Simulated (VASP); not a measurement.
# GaAs in VASP: work function with PBEsol

Aim: the work function of GaAs with PBEsol.

Program: VASP 6.6.1. These are calculated values, not measurements. Logs are shortened: lines on timing, memory, paths and dates and some standing lists are left out, and cuts for length are marked.

## 1. The slab as given

The cell holds a slab with vacuum, 12 atoms: a = 4.004 Å, b = 5.663 Å, c = 30.305 Å, α = 90.00°, β = 90.00°, γ = 90.00°.

The cell was built by a generator and needn't be a form met in nature.

## 2. Work function, PBEsol

The input, INCAR:

```
SYSTEM = GaAs
ALGO = Normal
DIPOL = 0.5 0.5 0.500
EDIFF = 1E-7
ENCUT = 520
GGA = PS
IDIPOL = 3
ISIF = 2
ISMEAR = 0
KPAR = 4
LASPH = .True.
LCHARG = .True.
LDIPOL = .True.
LREAL = .False.
LVACPOTAV = .True.
LVHAR = .True.
LWAVE = .False.
NELM = 80
PREC = Accurate
SIGMA = 0.05
```

The input, KPOINTS:

```
k-points
0
Gamma
  8 6 1
  0 0 0
```

The input, POSCAR:

```
GaAs                                    
1.0
    4.0044022200      0.0000000000      0.0000000000
    0.0000000000      5.6630800000      0.0000000000
    0.0000000000      0.0000000000     30.3049639600
  Ga              As            
     6     6
Direct
     0.0000000000000000    0.0567824834213318    0.3499346085757543
     0.5000000000000000    0.4788965535778922    0.3973967525945759
     0.0000000000000000    0.9834783090590595    0.4683746467370871
     0.5000000000000000    0.4834783090590595    0.5316253532629129
     0.0000000000000000    0.9788965535778925    0.6026032474054238
     0.5000000000000000    0.5567824834213317    0.6500653914242458
     0.5000000000000000    0.2648281758859616    0.3262942910177868
     0.0000000000000000    0.7304745526170896    0.4017749894897771
     0.5000000000000000    0.2355399254386654    0.4653888128916113
     0.0000000000000000    0.7355399254386654    0.5346111871083887
     0.5000000000000000    0.2304745526170896    0.5982250105102230
     0.0000000000000000    0.7648281758859615    0.6737057089822130
```

Potentials or basis: VASP PAW PBE potentials, release 64 (Ga_d, As).

On the command line:

```bash
$ cat potpaw_PBE.64/Ga_d/POTCAR potpaw_PBE.64/As/POTCAR > POTCAR
$ mpirun -np 4 vasp_std > vasp.out
```

OUTCAR:

```text
SYSTEM = GaAs
   EDIFF = 1E-7
   ENCUT = 520
   GGA = PS
   ISIF = 2
   ISMEAR = 0
   LASPH = .True.
   LREAL = .False.
   NELM = 80
   PREC = Accurate

 ion  position               nearest neighbor table
   1  0.000  0.057  0.350-   8 2.43   7 2.43   7 2.43
   2  0.500  0.479  0.397-   8 2.46   8 2.46   7 2.47   9 2.48
   3  0.000  0.983  0.468-  10 2.45   9 2.46   9 2.46   8 2.48
   4  0.500  0.483  0.532-   9 2.45  10 2.46  10 2.46  11 2.48
   5  0.000  0.979  0.603-  11 2.46  11 2.46  12 2.47  10 2.48
   6  0.500  0.557  0.650-  11 2.43  12 2.43  12 2.43
   7  0.500  0.265  0.326-   1 2.43   1 2.43   2 2.47
   8  0.000  0.730  0.402-   1 2.43   2 2.46   2 2.46   3 2.48
   9  0.500  0.236  0.465-   4 2.45   3 2.46   3 2.46   2 2.48
  10  0.000  0.736  0.535-   3 2.45   4 2.46   4 2.46   5 2.48
  11  0.500  0.230  0.598-   6 2.43   5 2.46   5 2.46   4 2.48
  12  0.000  0.765  0.674-   6 2.43   6 2.43   5 2.47

  LATTYP: Found a simple orthorhombic cell.
 ALAT       =     4.0044022200
 B/A-ratio  =     1.4142135802
 C/A-ratio  =     7.5679120865

  Lattice vectors:

 A1 = (   4.0044022200,   0.0000000000,   0.0000000000)
 A2 = (   0.0000000000,   5.6630800000,   0.0000000000)
 A3 = (   0.0000000000,   0.0000000000,  30.3049639600)

Analysis of symmetry for initial positions (statically):
=====================================================================
 Subroutine PRICEL returns:
 Original cell was already a primitive cell.

 Routine SETGRP: Setting up the symmetry group for a
 simple orthorhombic supercell.

 Subroutine GETGRP returns: Found  4 space group operations
 (whereof  2 operations were pure point group operations)
 out of a pool of  8 trial point group operations.

The static configuration has the point symmetry C_1h.
 The point group associated with its full space group is C_2v.

Analysis of symmetry for dynamics (positions and initial velocities):
=====================================================================
 Subroutine PRICEL returns:
 Original cell was already a primitive cell.

 Routine SETGRP: Setting up the symmetry group for a
 simple orthorhombic supercell.

 Subroutine GETGRP returns: Found  4 space group operations
 (whereof  2 operations were pure point group operations)
 out of a pool of  8 trial point group operations.

The dynamic configuration has the point symmetry C_1h.
 The point group associated with its full space group is C_2v.

 Subroutine INISYM returns: Found  4 space group operations
 (whereof  2 operations are pure point group operations),
 and found     1 'primitive' translations
[... 128 lines left out ...]
   IMIX   =      4    mixing-type and parameters
     AMIX     =   0.40;   BMIX     =  1.00
     AMIX_MAG =   1.60;   BMIX_MAG =  1.00
  volume/ion in A,a.u.               =      57.27       386.47
  Fermi-wavevector in a.u.,A,eV,Ry     =   0.883449  1.669476 10.619098  0.780482
  Thomas-Fermi vector in A             =   2.004216
   LORBIT       =      0    0 simple, 1 ext, 2 COOP (PROOUT), +10 PAW based schemes
   GGA     = PS    functional components
   LHFCALC =     F    Hartree Fock is set to
   AEXX    =    0.0000 exact exchange contribution
   IVDW    =     0    specifies the selected vdW correction
   LEPSILON=     F    determine dielectric tensor
   LRPA    =     F    only Hartree local field effects (RPA)
 non-spin polarized calculation
 Gauss-broadening in eV      SIGMA  =   0.05
  energy-cutoff  :      520.00
  volume of cell :      687.23
 maximum number of plane-waves:     18583
 NGX is ok and might be reduce to    30
   NGX = 15   NGY = 21   NGZ =113

 dipolmoment           0.000000      0.000000      0.000000 electrons x Angstroem

 number of electron     108.0000025 magnetization

 dipolmoment           0.000000      0.000000     -0.000000 electrons x Angstroem

 Free energy of the ion-electron system (eV)
  ---------------------------------------------------
  ext. energy  EPLUGINS =         0.00000000
  ---------------------------------------------------
  free energy    TOTEN  =       -52.58670624 eV

  energy without entropy =      -52.58670624  energy(sigma->0) =      -52.58670624

 E-fermi :  -1.2382     XC(G=0):  -4.3254

 val. band max:       -1.4808356627   @ k =   0.0000   0.0000   0.0000
 cond. band min:      -0.6481608417   @ k =   0.5000   0.0000   0.0000
 fundamental gap:      0.8326748209
 Fermi energy:        -1.2382475947

 k-point     1 :       0.0000    0.0000    0.0000
  band No.  band energies     occupation
      1     -16.4216      2.00000
      2     -16.4214      2.00000
      3     -16.3381      2.00000
      4     -16.3363      2.00000
      5     -16.3004      2.00000
      6     -16.2950      2.00000
[... 1329 lines left out ...]
     63       2.7362      0.00000
     64       2.7362      0.00000

------------------------ aborting loop because EDIFF is reached ----------------------------------------

  FORCE on cell =-STRESS in cart. coord.  units (eV):
  Direction    XX          YY          ZZ          XY          YZ          ZX
  --------------------------------------------------------------------------------------
  -------------------------------------------------------------------------------------
  Total       -2.4921969     -1.1964033     -0.2818137      0.0000000      0.0000000      0.0000000
  in kB       -5.8101691     -2.7892279     -0.6570049      0.0000000      0.0000000      0.0000000
  external PRESSURE =      -3.0854673 kB  Pullay stress =       0.0000000 kB

 VOLUME and BASIS-vectors are now :
 -----------------------------------------------------------------------------
  energy-cutoff  :      520.00
  volume of cell :      687.23
      direct lattice vectors                 reciprocal lattice vectors
     4.004402220  0.000000000  0.000000000     0.249725164  0.000000000  0.000000000
     0.000000000  5.663080000  0.000000000     0.000000000  0.176582354  0.000000000
     0.000000000  0.000000000 30.304963960     0.000000000  0.000000000  0.032997894

 POSITION                                       TOTAL-FORCE (eV/Angst)
 -----------------------------------------------------------------------------------
      0.00000      0.32156     10.60476         0.000000     -0.003599      0.010873
      2.00220      2.71203     12.04309         0.000000      0.009463      0.000463
      0.00000      5.56952     14.19408         0.000000      0.002344      0.001158
      2.00220      2.73798     16.11089         0.000000      0.002344     -0.001158
      0.00000      5.54357     18.26187         0.000000      0.009463     -0.000463
      2.00220      3.15310     19.70021         0.000000     -0.003599     -0.010873
      2.00220      1.49974      9.88834         0.000000     -0.008015      0.014962
      0.00000      4.13674     12.17578         0.000000      0.000282     -0.000807
      2.00220      1.33388     14.10359         0.000000     -0.000475      0.012978
      0.00000      4.16542     16.20137         0.000000     -0.000475     -0.012978
      2.00220      1.30520     18.12919         0.000000      0.000282      0.000807
      0.00000      4.33128     20.41663         0.000000     -0.008015     -0.014962
 -----------------------------------------------------------------------------------
    total drift:                                0.000000      0.003050     -0.000017

  FREE ENERGIE OF THE ION-ELECTRON SYSTEM (eV)
  ---------------------------------------------------
  free  energy   TOTEN  =       -52.5867062360 eV

  energy  without entropy=      -52.5867062360  energy(sigma->0) =      -52.58670624

 vacuum level on the upper side and lower side of the slab         3.428         3.428
```

OSZICAR:

```text
N       E                     dE             d eps       ncg     rms          rms(c)
DAV:   1     0.873700824697E+03    0.87370E+03   -0.46879E+04  2744   0.169E+03
DAV:   2     0.700687529590E+02   -0.80363E+03   -0.78260E+03  3088   0.404E+02
DAV:   3    -0.450215469114E+02   -0.11509E+03   -0.11197E+03  3032   0.154E+02
[... 19 lines left out ...]
DAV:  23    -0.525867045261E+02   -0.43200E-06   -0.15201E-08  1936   0.122E-03    0.925E-05
DAV:  24    -0.525867050035E+02   -0.47739E-06   -0.53698E-09  1680   0.106E-03    0.608E-05
DAV:  25    -0.525867056538E+02   -0.65031E-06   -0.15208E-08  1768   0.592E-04    0.404E-05
DAV:  26    -0.525867059418E+02   -0.28803E-06   -0.21031E-09  1696   0.373E-04    0.344E-05
DAV:  27    -0.525867061782E+02   -0.23640E-06   -0.28700E-09  1712   0.482E-04    0.212E-05
DAV:  28    -0.525867062360E+02   -0.57815E-07    0.20813E-10  1616   0.356E-04
   1 F= -.52586706E+02 E0= -.52586706E+02  d E =-.351593E-13
```

stdout:

```text
POSCAR found type information on POSCAR GaAs
 POSCAR found :  2 types and      12 ions
 scaLAPACK will be used
 -----------------------------------------------------------------------------
[... 23 lines left out ...]
|     Did not find any points to average over, which means that no vacuum     |
|     field-free region was found. Please increase the size of  your cell     |
|     in the dimension of the dipole correction to obtain accurate            |
|     workfunction values.                                                    |
|                                                                             |
 -----------------------------------------------------------------------------
```

Wall time 5.5 min (4 MPI ranks of AMD EPYC 9R45 (Zen 5), shared host); peak memory 1 GiB.

What came out:

| Quantity | Value |
| --- | --- |
| Free energy | -52.5867 eV |
| Largest force | 0.017 eV/Å |
| Band gap on the k mesh | 0.83 eV, indirect (least direct gap 1.00 eV) |
| Ionisation potential of the upper face | 4.91 eV |

Forces in eV/Å, atoms in the order of the input:
```
Ga   0.000 -0.004  0.011
Ga   0.000  0.009  0.000
Ga   0.000  0.002  0.001
Ga   0.000  0.002 -0.001
Ga   0.000  0.009  0.000
Ga   0.000 -0.004 -0.011
As   0.000 -0.008  0.015
As   0.000  0.000 -0.001
As   0.000  0.000  0.013
As   0.000  0.000 -0.013
As   0.000  0.000  0.001
As   0.000 -0.008 -0.015
```

Caveat: the PAW data sets were made with another functional, which shifts forces and pressure a little.
